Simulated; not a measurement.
Level of theory: DFT PBE, scalar-relativistic, plane waves, PAW. Settings: cutoff 420 eV, Γ-centred meshes spaced at most about 0.3 Å⁻¹, and about 0.25 Å⁻¹ or finer for metals (2π included), Gaussian smearing. No spin polarisation.

These are static total energies at zero pressure.

Compare these two cells of Ga5Sb3As2, each relaxed at this level.

A.

```yaml
crystal:
  lattice:
    - [-2.13213, 2.13213, 15.07969]
    - [2.13213, -2.13213, 15.07969]
    - [2.13213, 2.13213, -15.07969]
  atoms:
    - { symbol: Ga, position: [0.60538, 0.60538, 0.00000] }
    - { symbol: Ga, position: [0.19736, 0.19736, 0.00000] }
    - { symbol: Ga, position: [0.80264, 0.80264, 0.00000] }
    - { symbol: Ga, position: [0.39462, 0.39462, 0.00000] }
    - { symbol: Ga, position: [0.00000, 0.00000, 0.00000] }
    - { symbol: Sb, position: [0.25000, 0.75000, 0.50000] }
    - { symbol: Sb, position: [0.44738, 0.94737, 0.50000] }
    - { symbol: Sb, position: [0.05262, 0.55263, 0.50000] }
    - { symbol: As, position: [0.84866, 0.34866, 0.50000] }
    - { symbol: As, position: [0.65134, 0.15134, 0.50000] }
```

B.

```yaml
crystal:
  lattice:
    - [2.13432, 1.23225, 17.41105]
    - [-2.13432, 1.23225, 17.41105]
    - [0.00000, -2.46450, 17.41105]
  atoms:
    - { symbol: Ga, position: [0.99991, 0.99991, 0.99991] }
    - { symbol: Ga, position: [0.60449, 0.60449, 0.60449] }
    - { symbol: Ga, position: [0.20160, 0.20160, 0.20160] }
    - { symbol: Ga, position: [0.79867, 0.79867, 0.79867] }
    - { symbol: Ga, position: [0.39554, 0.39554, 0.39554] }
    - { symbol: Sb, position: [0.25282, 0.25282, 0.25282] }
    - { symbol: Sb, position: [0.84997, 0.84997, 0.84997] }
    - { symbol: Sb, position: [0.44713, 0.44713, 0.44713] }
    - { symbol: As, position: [0.65209, 0.65209, 0.65209] }
    - { symbol: As, position: [0.04777, 0.04777, 0.04777] }
```

Task: Which is lower in energy, and by how much?

Result: They are level within the accuracy (2 meV/atom apart, with A the lower in these runs). A has Sb and As ordered on zinc blende sites, space group I-4m2 (No. 119), 27.4 Å³/atom and no gap on its mesh; B has Sb and As ordered on zinc blende sites, space group R3m (No. 160), 27.5 Å³/atom and no gap. In A, around Ga on a site of symmetry 2mm lie 2 As at 2.54 Å and 2 Sb at 2.66 Å; Sb on a site of symmetry -4m2 has 4 Ga at 2.66 Å; As is surrounded by 4 Ga at 2.54 Å; 3 more sites not described. In B, Ga on its first site is surrounded by 4 As at 2.50–2.58 Å; Sb on its first site is surrounded by 4 Ga at 2.64–2.68 Å; As on its first site has 4 Ga at 2.49–2.58 Å; 7 more sites not described. Both come from invented guesses. Shaken at random and relaxed again, A came back.

For metals, differences of a few meV/atom aren't resolved. Spin–orbit coupling, which can matter for Sb, is left out. The zero gap of I-4m2, R3m may come from the functional, which often closes small gaps. Cells without such a test can be saddle points.
